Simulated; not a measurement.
Input

```yaml
crystal:
  lattice:
    - [3.0993390326, 0.0, 0.0]
    - [-1.5496695163, 2.6841063372, 0.0]
    - [0.0, 0.0, 4.7222729413]
  atoms:
    - { symbol: As, position: [0.3333333333, 0.6666666667, 0.25] }
    - { symbol: As, position: [0.6666666667, 0.3333333333, 0.75] }
hamiltonian:
  xc: rpbe
  pseudopotentials:
    kind: paw
    paw:
      As: "pseudopotentials/As.paw"
basis:
  ecutwfc: 420
  fft_grid_basis: typed
kpoints:
  mp_grid: { grid: [13, 13, 8], shift: [0, 0, 0] }
magnetization:
  spin_polarized: false
scf:
  occupations: { method: fermi_dirac, width: 0.1 }
  lower_state_search: "off"
output:
  stress: true
  write_density: true
  write_potential: true
  elf: true
  volumetric_format: npy
```

Terminal output

```
Engine: dft, x86_64-unknown-linux-gnu
Pseudopotentials: kind: paw
Pseudopotential: As, paw, valence charge 15, recommended cutoff 420 eV (normal) 
Functional definition: RPBE
  parameter kappa = 0.804
  parameter beta = 0.06672455060314922
  exchange = rpbe_x(kappa = kappa, mu = beta*pi^2/3)
  correlation = pbe_c(beta = beta)
Crystal: 2 atoms, lattice volume = 39.284 Å³
Basis set: ecut = 420 eV, 759 PW (Γ)
Bands: 19, of which v1, the nominal top of the filled ones, is band 15 counted from 1 (14 counted from 0)
Symmetry: 24 space group operations
Space group: P63/mmc (ITA 194), of the structure as read, at distance tolerance 3.4e-5 Å
k-points: 105 of 1352
Non-local potential: As, projectors of the file, l = 0: 2, l = 1: 2, l = 2: 3, l = 3: 1
PAW form: soft (Blöchl's): semilocal exchange-correlation on the pseudo side does not see the compensation charge
PAW frozen core: As, regenerated for the run's functional, and the local potential with it (the file was generated under x = pbe(κ = 0.804, μ = 0.2195149727645171), c = pbe(β = 0.06672455060314922))
PAW one-centre angular grid: As, 590 points (default); XC on 64 Gauss nodes
Initial density: superposition of atomic densities (neutral atoms: chi_scale 0, normalization atom), corrected by the library's trained network
Initial wavefunctions: pseudopotential atomic-orbital guess
Functional: x = rpbe, c = pbe(β = 0.06672455060314922)
SCF iter   1: F=—  HF=-9722.894464 eV  |F-HF|=—  |Δ(HF+E_count)|=         —  Δρ=2.30e-3  dr2=9.55e-4  ethr=1.77e-3  ⟨swp⟩=5.1  Hψ=8746  notcnv=0
SCF iter   2: F=—  HF=-9722.894450 eV  |F-HF|=—  |Δ(HF+E_count)|=   1.41e-5  Δρ=1.44e-3  dr2=4.88e-4  ethr=3.18e-6  ⟨swp⟩=2.0  Hψ=4117  notcnv=0
SCF iter   3: F=—  HF=-9722.894689 eV  |F-HF|=—  |Δ(HF+E_count)|=   2.40e-4  Δρ=3.59e-4  dr2=2.24e-5  ethr=1.63e-6  ⟨swp⟩=2.0  Hψ=2502  notcnv=0
SCF iter   4: F=—  HF=-9722.894712 eV  |F-HF|=—  |Δ(HF+E_count)|=   2.27e-5  Δρ=4.90e-5  dr2=4.43e-7  ethr=7.47e-8  ⟨swp⟩=2.0  Hψ=3559  notcnv=0
iter 5 did not close the SCF: its close was put off for the readings that it lacked (scf_convergence_deferred on its scf_iter line)
SCF iter   5: F=-9722.894712 eV  HF=-9722.894712 eV  |F-HF|=9.62e-10  |Δ(HF+E_count)|=   6.11e-7  Δρ=3.69e-6  dr2=4.21e-9  ethr=1.48e-9  ⟨swp⟩=2.0  Hψ=2511  notcnv=0
SCF iter   6: F=-9722.894712 eV  HF=-9722.894712 eV  |F-HF|=2.73e-11  |Δ(HF+E_count)|=  1.35e-10  Δρ=5.68e-7  dr2=8.10e-11  ethr=1.40e-11  ⟨swp⟩=4.2  Hψ=10045  notcnv=0
SCF 1 converged in 6 iterations: F = -9722.894712 eV  dr2 = 8.10e-11
SCF converged after 6 iterations
Free energy (F): -9722.894712 eV
Harris-Foulkes:  -9722.894712 eV  (|F-HF|=2.73e-11)
Internal energy: -9722.854898 eV  (E = F + TS)
E sigma→0 (E₀):  -9722.874805 eV
Entropy (-TS):   -0.039815 eV (-19.907 meV/atom)
Fermi energy:    12.067490 eV
--- Per-component energies (eV) ---
  E_band       = -423.209092
  E_kinetic    = 202.417378
  E_local      = -2959.330982  (includes V_loc(G=0)·N_el)
  E_nonlocal   = -1345.161905
  E_hartree    = 1682.243999
  E_xc         = -157.934880
  E_vxc        = -157.422603  (∫ρ·V_xc dr)
  E_paw        = -3678.762887  (= ΣΔE_a)
  E_vpaw       = 471.800848  (= ΣTr[D̂ρ^β])
  E_aug_tail   = 0.000015  (compensation charges beyond the density's cutoff)
  E_ewald      = -3465.857325
  E_core_change = -0.468310  (= ΣΔE_core)
  E_smearing   = -0.039815  (= −TS)
  E_closure    = -0.000000  (closes the sum)
  Σ components = -9722.894712   (vs F -9722.894712, Δ=0.00e0)
--- Stress (GPa, compression-positive) ---
       -0.043003      -0.000000       0.000000
       -0.000000      -0.043003       0.000000
        0.000000       0.000000       0.830721
  P = ⅓ Tr σ = 0.2482 GPa (2.482 kbar)
--- Band table (eV; the first three rows and the last of 105) ---
  k-point 0: bands = ["-24.1678", "-24.1673", "-24.1662", "-24.1662", "-24.1589", "-24.1589", "-24.1568", "-24.1568", "-24.1375", "-24.1375", "-2.7744", "2.2116", "5.7328", "15.1290", "15.1290", "17.0516", "17.0516", "18.5427", "20.3190"]
  k-point 1: bands = ["-24.1678", "-24.1673", "-24.1669", "-24.1669", "-24.1577", "-24.1577", "-24.1569", "-24.1569", "-24.1378", "-24.1378", "-2.6746", "1.6720", "6.4578", "15.1994", "15.1994", "16.9881", "16.9881", "17.8583", "20.4198"]
  k-point 2: bands = ["-24.1677", "-24.1677", "-24.1676", "-24.1673", "-24.1600", "-24.1600", "-24.1529", "-24.1529", "-24.1388", "-24.1388", "-2.3761", "0.6615", "8.0196", "15.4032", "15.4032", "16.2019", "16.7943", "16.7943", "20.7218"]
  k-point 104: bands = ["-24.1742", "-24.1742", "-24.1588", "-24.1588", "-24.1481", "-24.1481", "-24.1437", "-24.1437", "-24.1376", "-24.1376", "2.6496", "2.6496", "7.1051", "7.1051", "8.7688", "8.7688", "15.9739", "15.9739", "21.8713"]
```

Run time: the RPBE equation of state behind this (2 atoms in its input) took 2.4 s on 2 threads of Intel Xeon Platinum 8488C (Sapphire Rapids). The host was shared, and the program was a development build.
